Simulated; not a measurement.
Cu Kα1 powder pattern (kinematic, no thermal factors).
```tsv
2θ (°)	relative intensity
10.86	100
15.39	17
24.44	53
25.07	29
27.39	9
29.54	6
31.06	19
32.99	14
35.29	18
40.32	5
41.88	7
44.50	14
45.94	2
47.36	4
51.44	7
51.75	8
52.74	3
54.02	1
54.32	4
56.49	5
57.72	4
57.74	8
61.29	10
61.32	5
62.48	4
62.75	3
63.90	4
64.75	3
67.28	10
70.33	6
70.59	2
72.50	2
73.55	2
79.90	3
80.94	3
83.00	1
84.03	1
84.05	8
86.40	2
87.14	2
88.41	2
89.44	2
```

The pattern is computed from a structure relaxed with DFT PBE, scalar-relativistic, plane waves, PAW. No spin polarisation. Its elements are As, O.

**Question.** Give the structure.

**Answer.** As₂O₅.
Space group P4/mmm (No. 123). a = 8.138 Å, b = 8.138 Å, c = 3.550 Å, α = 90.00°, β = 90.00°, γ = 90.00°
```csv
atom,site,symmetry,x,y,z
As,4n,m2m.,0.2142,0.5000,0.0000
O,4o,m2m.,0.2387,0.5000,0.5000
O,2f,mmm.,0.0000,0.5000,0.0000
O,4j,m.2m,0.2915,0.2915,0.0000
```

A pattern alone doesn't exclude other cells with like lines; this is the one computed.

Another cell of As2O5 relaxed alike, in C2, lies 204 meV/atom lower, so this cell isn't the stable form at this level.

It was reached by relaxing an invented guess, and it needn't be the stable form of this composition.

Wall-clock times, where recorded: PBE cell relaxation (2 runs, 7 to 14 atoms), 73 s to 3.1 min each; PBE single point (14 atoms), 3 min. They ran on one thread of Intel Xeon 6975P-C (Granite Rapids) or Intel Xeon Platinum 8488C (Sapphire Rapids). Each time covers all that its run computed. The hosts were shared, and the program was a development build.
